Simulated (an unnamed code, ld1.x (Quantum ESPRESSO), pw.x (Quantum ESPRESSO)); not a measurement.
**Equation-of-state test of one TM potential (Re (Z = 75))**

| Property | Result |
| --- | --- |
| Element | rhenium (Re) |
| Generator | ld1.x (Quantum ESPRESSO) 7.5 |
| Type | norm-conserving Troullier–Martins (Kleinman–Bylander form) |
| Functional | PBE |
| Relativity | scalar-relativistic |
| Frozen core | [Xe] 4f14 |
| Valence charge | 7 |
| Reference configuration | 5d5 6s1.5 6p0.5 |
| Partial waves | 6p (bound): rc 3.55 bohr; 5d (bound): rc 1.50 bohr; 5f channel at 0.25 Ry: rc 2.95 bohr; 6s (bound): rc 2.40 bohr |
| Local potential | the s channel |
| Core correction | none |

Crystal test: bcc Re in pw.x 7.5, no spin, 15³ k-points, Fermi–Dirac smearing 0.01 Ry, cutoffs 75/300 Ry. The reference is all-electron LAPW (unnamed code) with the same functional, mesh and smearing; V0 and B0 come from Birch–Murnaghan fits to the pressures at five volumes. Errors are pseudo minus all-electron; Δ is the rms difference of the E(V) curves that follow from these fits, minima aligned, over ±6 % about the mean V0. Mesh and smearing are coarse, so the numbers serve the comparison and aren't converged zero-temperature values; the lattice is a test structure that the element need not adopt.

```tsv
V (Å³/atom)	P all-electron (GPa)	P pseudo (GPa)
14.327	21.30	26.52
14.704	10.39	15.46
15.081	0.89	5.78
15.458	-7.39	-2.71
15.835	-14.60	-10.13
```

All-electron: a0 = 3.115 Å (V0 = 15.12 Å³/atom), B0 = 350.4 GPa.

Pseudopotential: mean pressure error (GPa): +4.87; a0 (Å): 3.130; a0 error (%): +0.47; B0 error (%): -3.8; Δ (meV/atom): 15.9. The largest radius (3.55 bohr) exceeds half the bond length (2.55 bohr), so the spheres overlap, which is one possible source of error among others.

Problem. At the middle volume, how do free energy and pressure move when the wave cutoff is lowered (ecutrho kept at four times it)?

Solution.

```csv
cutoff (Ry),shift of F (meV/atom),shift of P (GPa)
34,+49.1,-1.54
45,+33.9,-0.45
60,+6.6,-0.44
```

Input at the middle volume:

```
&control
  calculation='scf', prefix='x', pseudo_dir='./', outdir='./tmp', tstress=.true., disk_io='none'
/
&system
  ibrav=0, nat=1, ntyp=1, ecutwfc=75, ecutrho=300, nbnd=11,
  occupations='smearing', smearing='fd', degauss=0.01
/
&electrons
  conv_thr=1e-09, mixing_beta=0.4, electron_maxstep=70
/
ATOMIC_SPECIES
Re 1.0 Re.UPF
CELL_PARAMETERS angstrom
  -1.55640774 1.55640774 1.55640774
  1.55640774 -1.55640774 1.55640774
  1.55640774 1.55640774 -1.55640774
ATOMIC_POSITIONS crystal
Re 0.0000 0.0000 0.0000
K_POINTS automatic
15 15 15 0 0 0
```

```bash
pw.x < Re.scf.in > Re.scf.out
```

Lines of the output:

```
Message from routine setup:
     using ibrav=0 with symmetry is DISCOURAGED, use correct ibrav instead
     lattice parameter (alat)  =       5.0943  a.u.
     unit-cell volume          =     101.7716 (a.u.)^3
     number of electrons       =         7.00
     number of Kohn-Sham states=           11
     kinetic-energy cutoff     =      75.0000  Ry
     charge density cutoff     =     300.0000  Ry
     scf convergence threshold =      1.0E-09
     Exchange-correlation= PBE
     number of k points=   120  Fermi-Dirac smearing, width (Ry)=  0.0100
     iteration #  1     ecut=    75.00 Ry     beta= 0.40
     total energy              =     -22.16977327 Ry
     estimated scf accuracy    <       0.05158155 Ry
     iteration #  2     ecut=    75.00 Ry     beta= 0.40
     total energy              =     -22.16899026 Ry
     estimated scf accuracy    <       0.00956712 Ry
     iteration #  3     ecut=    75.00 Ry     beta= 0.40
     total energy              =     -22.17041501 Ry
     estimated scf accuracy    <       0.00031758 Ry
     iteration #  4     ecut=    75.00 Ry     beta= 0.40
     total energy              =     -22.17046502 Ry
     estimated scf accuracy    <       0.00001173 Ry
     iteration #  5     ecut=    75.00 Ry     beta= 0.40
     total energy              =     -22.17046815 Ry
     estimated scf accuracy    <       0.00000098 Ry
     iteration #  6     ecut=    75.00 Ry     beta= 0.40
     total energy              =     -22.17046844 Ry
     estimated scf accuracy    <       0.00000003 Ry
     iteration #  7     ecut=    75.00 Ry     beta= 0.40
     the Fermi energy is    17.6469 ev
!    total energy              =     -22.17046845 Ry
     estimated scf accuracy    <          2.5E-11 Ry
     smearing contrib. (-TS)   =      -0.00491421 Ry
     The total energy is F=E-TS. E is the sum of the following terms:
     one-electron contribution =      12.87051275 Ry
     hartree contribution      =       0.43839778 Ry
     xc contribution           =      -5.15973152 Ry
     ewald contribution        =     -30.31473325 Ry
     convergence has been achieved in   7 iterations
          total   stress  (Ry/bohr**3)                   (kbar)     P=       57.77
     Message from routine punch:
     Nothing written, as per user request (disk_io='none')
```

The run at the middle volume (120 k-points, 7 iterations) took about 18 s on one core of a shared host (Neoverse-V1, 32 threads, 247 GiB, load 19).
